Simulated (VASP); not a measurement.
**PbZrO3 in VASP: one cell, several levels of theory**

PbZrO3 (cubic perovskite), under +2.0 % equal strain in all directions is computed at one geometry. Runs: PBE, r2SCAN.

The runs shown are made with VASP 6.6.1. PAW datasets, plane waves. Spin-unpolarised throughout; all numbers are computed.

## (1) The structure to begin with

The cell comes from an earlier relaxation with r2SCAN in another program.

Space group Pm-3m (No. 221), cubic; a = 4.243 Å in the conventional setting, 15.27 Å³ an atom. Pb has 12 O at 3.00 Å; Zr has 6 O at 2.12 Å; O has 2 Zr at 2.12 Å and 4 Pb at 3.00 Å.

The structure in full:

Space group Pm-3m (No. 221). a = 4.243 Å, b = 4.243 Å, c = 4.243 Å, α = 90.00°, β = 90.00°, γ = 90.00°
```tsv
atom	site	symmetry	x	y	z
Pb	1a	m-3m	0.0000	0.0000	0.0000
Zr	1b	m-3m	0.5000	0.5000	0.5000
O	3c	4/mm.m	0.5000	0.5000	0.0000
```

## (2) PBE at this geometry

File INCAR:

```
ENCUT = 520.000000
SIGMA = 0.020000
EDIFF = 1.00e-07
GGA = PE
PREC = Accurate
IBRION = -1
ISIF = 2
ISMEAR = -1
NBANDS = 30
NELM = 120
NSW = 0
LASPH = .TRUE.
LCHARG = .FALSE.
LWAVE = .FALSE.
LREAL = .FALSE.
```

File KPOINTS:

```
KPOINTS created by Atomic Simulation Environment
0
Gamma
6 6 6
0 0 0
```

File KPOINTS_OPT:

```
special points
6
Reciprocal
0.0000000000 0.0000000000 0.0000000000 1
0.0000000000 0.5000000000 0.0000000000 1
0.5000000000 0.5000000000 0.0000000000 1
0.5000000000 0.5000000000 0.5000000000 1
0.0000000000 0.5000000000 0.5000000000 1
0.0000000000 0.0000000000 0.5000000000 1
```

File POSCAR:

```
Pb Zr O
 1.0000000000000000
     4.2427218677000003    0.0000000000000000    0.0000000000000000
     0.0000000000000000    4.2427218677000003    0.0000000000000000
     0.0000000000000000    0.0000000000000000    4.2427218677000003
 Pb  Zr  O
   1   1   3
Cartesian
  0.0000000000000000  0.0000000000000000  0.0000000000000000
  2.1213609338500001  2.1213609338500001  2.1213609338500001
  2.1213609338500001  2.1213609338500001  0.0000000000000000
  2.1213609338500001  0.0000000000000000  2.1213609338500001
  0.0000000000000000  2.1213609338500001  2.1213609338500001
```

The run uses the recommended PBE PAW datasets (44 valence electrons a neutral cell).

On the command line:

```bash
$ mpirun -np 1 vasp_std
```

## (3) r2SCAN at this geometry

File INCAR:

```
ENCUT = 520.000000
SIGMA = 0.010000
EDIFF = 1.00e-07
ALGO = Normal
METAGGA = R2SCAN
PREC = Accurate
IBRION = -1
ISIF = 2
ISMEAR = 0
NBANDS = 30
NELM = 120
NSW = 0
LASPH = .TRUE.
LCHARG = .TRUE.
LELF = .TRUE.
LWAVE = .FALSE.
LREAL = .FALSE.
```

KPOINTS is that of step 2.

KPOINTS_OPT is that of step 2.

POSCAR is that of step 2.

**Question.** What will these runs give? Wanted: for each run, gap; pressure.

**Answer**, as computed:

| level | gap (eV) | pressure (GPa) |
| --- | --- | --- |
| PBE | 2.21 | -5.64 |
| r2SCAN | 2.65 | -8.74 |

What this shows: The gap spans 2.21 eV (PBE) to 2.65 eV (r2SCAN). Spin-orbit coupling is left out, though the cell holds Pb (Z = 82); in an element this heavy it can shift bands and gaps by tenths of an eV. At this one volume the pressure spans -8.7 GPa (r2SCAN) to -5.6 GPa (PBE): PBE wants the largest cell and r2SCAN the smallest.

Wall time of the runs with 5 atoms in the input: PBE single point, 55 s; r2SCAN single point, 2.1 min. They ran on one MPI rank of Intel Xeon Platinum 8488C. The times give a sense of scale, and aren't a controlled comparison. The hosts were shared with other jobs.
